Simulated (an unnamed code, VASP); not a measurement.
**One calculation of Cr, two programs**

```
Cr
1.0
    -1.43415    1.43415    1.43415
     1.43415   -1.43415    1.43415
     1.43415    1.43415   -1.43415
Cr
1
Direct
  0.00000 0.00000 0.00000
```

Alike in both runs: task single point; functional RPBE; k mesh 25 × 25 × 25; occupations fermi-dirac, width 0.1 eV; no spin polarisation.

|  | VASP | unnamed code |
| --- | --- | --- |
| version | VASP 6.6.1 | unnamed code |
| potentials or method | VASP PAW PBE potentials, release 64 (Cr_pv) | plane waves (420 eV) with PAW, scalar-relativistic |
| plane-wave cutoff (eV) | 520 | 420 |
| valence electrons in the cell | 12 | 14 |

VASP gave:

```
pressure (GPa) : -0.4
```

**Question.** What did the unnamed code give for the same quantities?

**Answer.** Pressure (GPa): 0.0.

The two sets of potentials don't hold the same shells in valence.

Caveats: the PAW data sets were made with another functional, which shifts forces and pressure a little (VASP); the run has no spin polarisation. Spin polarisation is off, so any magnetic state and its effect on volume and gap are missing.
